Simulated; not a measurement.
Theory: DFT PBE, scalar-relativistic, plane waves, PAW. All cells share a 420 eV cutoff and Γ-centred k meshes spaced at most about 0.3 Å⁻¹ (about 0.25 or finer for metals, 2π included). No spin polarisation.

These are static total energies at zero pressure.

Task: Order these relaxed structures of GaP4 by energy, lowest first, with the energy over the lowest of them.
A.

```
CELL_PARAMETERS angstrom
-2.85228 2.85228 2.85228
2.85228 -2.85228 2.85228
2.85228 2.85228 -2.85228
ATOMIC_POSITIONS crystal
Ga 0.00000 0.00000 0.00000
P 0.50000 0.50000 0.50000
P 0.50000 0.00000 0.00000
P 0.00000 0.00000 0.50000
P 0.00000 0.50000 0.00000
```

B.

```
CELL_PARAMETERS angstrom
0.00000 4.95688 4.95688
4.95688 0.00000 4.95688
4.95688 4.95688 0.00000
ATOMIC_POSITIONS crystal
Ga 0.00000 0.00000 0.00000
P 0.16998 0.16998 0.16998
P 0.49005 0.16998 0.16998
P 0.16998 0.16998 0.49005
P 0.16998 0.49005 0.16998
```

C.

```
CELL_PARAMETERS angstrom
-3.09092 3.09092 2.32745
3.09092 -3.09092 2.32745
3.09092 3.09092 -2.32745
ATOMIC_POSITIONS crystal
Ga 0.00000 0.00000 0.00000
P 0.39453 0.13722 0.53176
P 0.60547 0.86278 0.46824
P 0.86278 0.39453 0.25731
P 0.13722 0.60547 0.74269
```

Result: C (0 meV/atom), B (43 meV/atom), A (268 meV/atom). Forms: C I4/m; B F-43m; A Im-3m. Counting P atoms around Ga (those within 1.25 times the shortest such distance or 1.15 times the sum of covalent radii; the shortest distance is added where it exceeds 1.18 times the sum of covalent radii): C has Ga 4; B has Ga 4 from 2.9 Å; A has Ga 8. C holds P–P pairs (shortest 2.14 Å); B holds P–P units of three or more atoms (shortest 2.24 Å) (bonds between like non-metal atoms; other contacts aren't counted). All come from invented guesses. The lowest form computed isn't among them: it has space group Cmmm (No. 65), 17.7 Å³/atom and lies 219 meV/atom below the best shown. Even the lowest of the cells shown lies +0.42 eV/atom against the elements.

Weakly bound directions are ill-defined at this level, which has no dispersion term (I4/m), and this can change margins and order among such cells. In I4/m, F-43m, Im-3m an odd number of electrons in the primitive cell allows no gap without spin; a larger cell or a magnetic state could open one. Cells relaxed within their symmetry can be saddle points. Some candidate types were left out of the draw beforehand, so a known form may be missing.
